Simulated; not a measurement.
## Energy ranking of TaGe4Pt structures

Level of theory: DFT PBE, scalar-relativistic, plane waves, PAW. Settings: cutoff 420 eV, Γ-centred meshes spaced at most about 0.3 Å⁻¹, and about 0.25 Å⁻¹ or finer for metals (2π included), Gaussian smearing. No spin polarisation.

The zero of energy is the elements' standard structures at the same level; no fitted shifts are applied.

These are static total energies at zero pressure. Only the structures computed here compete, so a lower one can exist. For metals, differences of a few meV/atom aren't resolved. Spin–orbit coupling, which can matter for Pt and Ta, is left out.

Invented guesses were relaxed alike, and ends that match in structure were merged. ΔE counts from the first row. Coordination counts Ge atoms around Pt and Ta (those within 1.25 times the shortest such distance or 1.15 times the sum of covalent radii).

```
#                         reached from  type and space group  atoms  Å³/atom  coordination  ΔE (meV/atom)  gap on mesh (eV)
1  a cell proposed by chemical analogy            Cm (No. 8)      6     17.7    Ta 8, Pt 8              0              0.00
2  a cell proposed by chemical analogy      P4/mmm (No. 123)      6     16.7  Ta 10, Pt 10             16              0.00
3  a cell proposed by chemical analogy         I422 (No. 97)      6     17.8    Ta 8, Pt 8             37              0.00
4                          random cell      P4/mmm (No. 123)      6     18.6    Ta 8, Pt 8             54              0.00
5                 CePrO4 type (P4/mmm)      P4/mmm (No. 123)      6     18.6    Ta 8, Pt 8             56              0.00
6  a cell proposed by chemical analogy      P4/mcc (No. 124)     12     17.6    Ta 8, Pt 8             62              0.00
```

The lowest: Space group Cm (No. 8), monoclinic, a = 9.529 Å, b = 3.135 Å, c = 8.098 Å, β = 118.5°. Ta is surrounded by 8 Ge at 2.69–2.76 Å, 2 Ta at 3.13 Å and 1 Pt at 3.15 Å; Ge on its first site is surrounded by 3 Ta at 2.69–2.70 Å, 2 Pt at 2.88 Å, 2 Ge at 2.93 Å and 7 Ge at 3.13–3.47 Å; Ge on its second site has 1 Ge at 2.51 Å, 2 Pt at 2.55 Å, 1 Ta at 2.74 Å, 2 Ge at 2.82 Å, 2 Ge at 3.13 Å and 4 Ge at 3.47–3.51 Å; around Ge on its third site lie 1 Ge at 2.51 Å, 2 Ta at 2.73 Å, 1 Pt at 2.76 Å, 2 Ge at 2.82 Å, 2 Ge at 3.13 Å and 4 Ge at 3.36–3.44 Å; Pt has 2 Ge at 2.55 Å, 6 Ge at 2.73–2.88 Å, 2 Pt at 3.13 Å and 1 Ta at 3.15 Å; 1 more site not described. Its energy over the elements is −0.13 eV/atom. It lies below the elements, which doesn't yet make it stable against other compounds or structures. An observed structure of this formula, if there is one, may be missing.

```cif
data_structure
_symmetry_space_group_name_H-M 'Cm'
_symmetry_Int_Tables_number 8
_cell_length_a 9.5288
_cell_length_b 3.1347
_cell_length_c 8.0979
_cell_angle_alpha 90.000
_cell_angle_beta 118.484
_cell_angle_gamma 90.000
_cell_volume 212.61
loop_
_atom_site_label
_atom_site_type_symbol
_atom_site_symmetry_multiplicity
_atom_site_Wyckoff_symbol
_atom_site_fract_x
_atom_site_fract_y
_atom_site_fract_z
_atom_site_occupancy
Ta1 Ta 2 a 0.64552 0.50000 0.19277 1
Ge1 Ge 2 a 0.89137 0.50000 0.11723 1
Ge2 Ge 2 a 0.15266 0.00000 0.53455 1
Ge3 Ge 2 a 0.86739 0.00000 0.46981 1
Ge4 Ge 2 a 0.10251 0.50000 0.89131 1
Pt1 Pt 2 a 0.34055 0.50000 0.79432 1
```

The second: Space group P4/mmm (No. 123), tetragonal, a = 3.499 Å, c = 8.162 Å. Ta has 10 Ge at 2.78–2.81 Å and 4 Ta at 3.50 Å; Ge on its first site has 1 Ge at 2.60 Å, 1 Ta at 2.78 Å, 4 Pt at 2.79 Å and 4 Ge at 2.87 Å; Ge on its second site is surrounded by 1 Ge at 2.66 Å, 1 Pt at 2.75 Å, 4 Ta at 2.81 Å, 4 Ge at 2.87 Å and 4 Ge at 3.50 Å; Pt is surrounded by 10 Ge at 2.75–2.79 Å and 4 Pt at 3.50 Å. Counting Ge atoms around Pt and Ta, the first has Ta 8, Pt 8 and the second has Ta 10, Pt 10. The first and the second both hold Ge–Ge pairs. Cells relaxed within their symmetry can be saddle points. Some candidate types were left out of the draw beforehand, so a known form may be missing.
